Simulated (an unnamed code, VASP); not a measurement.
**Zn in VASP and in the unnamed code**

INCAR

```
SYSTEM = Zn
PREC = Accurate ; ENCUT = 520
EDIFF = 1E-6 ; ISMEAR = -1
SIGMA = 0.1 ; LREAL = .False.
LASPH = .True. ; NELM = 80
ALGO = Normal ; ISIF = 2
LWAVE = .False. ; LCHARG = .False.
NBANDS = 12
```

Contents of KPOINTS:

```
Automatic mesh
0
Gamma
  15 15 15
  0 0 0
```

POSCAR

```
Zn
1.0
    1.9337827851      0.0000000000      0.0000000000
    0.0000000000      1.9337827851      0.0000000000
    0.0000000000      0.0000000000      1.9337827851
Zn
1
Direct
    0.0000000000      0.0000000000      0.0000000000
```

Input for the unnamed code:

```yaml
crystal:
  lattice:
    - [1.9337827851, 0.0, 0.0]
    - [0.0, 1.9337827851, 0.0]
    - [0.0, 0.0, 1.9337827851]
  atoms:
    - { symbol: Zn, position: [0.0, 0.0, 0.0] }
kpoints:
  mp_grid: { grid: [15, 15, 15] }
  band_path:
    path:
      - [0.0, 0.0, 0.0]
      - [0.0, 0.5, 0.0]
      - [0.5, 0.5, 0.0]
      - [0.0, 0.0, 0.0]
      - [0.5, 0.5, 0.5]
      - [0.0, 0.5, 0.0]
      - [0.5, 0.5, 0.5]
      - [0.5, 0.5, 0.0]
    npoints: 8
scf:
  occupations: { method: fermi_dirac, width: 0.1 }
hamiltonian:
  xc: lda
  pseudopotentials: { kind: all_electron, lapw: { basis_error: 0.001 } }
output:
  forces: true
  stress: true
  eigenvalues: true
  populations: true
  dos: { projected: true, de: 0.2, e_range: [-14, 8] }
```

Change from the starting cell: volume scaled by 0.45, LAPW.

Alike in both runs: task single point; functional LDA; k mesh 15 × 15 × 15; occupations fermi-dirac, width 0.1 eV; no spin polarisation.

|  | VASP | unnamed code |
| --- | --- | --- |
| version | VASP 6.6.1 | unnamed code |
| potentials or method | VASP PAW LDA potentials, release 64 (Zn) | all-electron LAPW, scalar-relativistic |
| plane-wave cutoff (eV) | 520 | see its input |

```csv
,VASP,unnamed code,unnamed code less VASP
pressure (GPa),411.6,401.0,-10.59
```

The unnamed code ran all-electron here, so the differences hold the error of VASP's frozen core and of both bases.

Caveats: the cell as given lies far from equilibrium; so large a pressure means that the cell lies far from this level's equilibrium, or that cutoff or potentials fall short (VASP).

Cost of the runs:

- unnamed code: 14 s of wall time on 1 thread of an Arm Neoverse V1, started by `dft run input.yaml --threads 1 --pin off --max-ram 2048MiB --backend cpu --events-out ev --progress --plain --runs-dir out`.

Each run was timed once on a host shared with other jobs, which can slow it. A run may also have computed things that aren't shown. The unnamed code was a development build. These times show the scale of the cost.
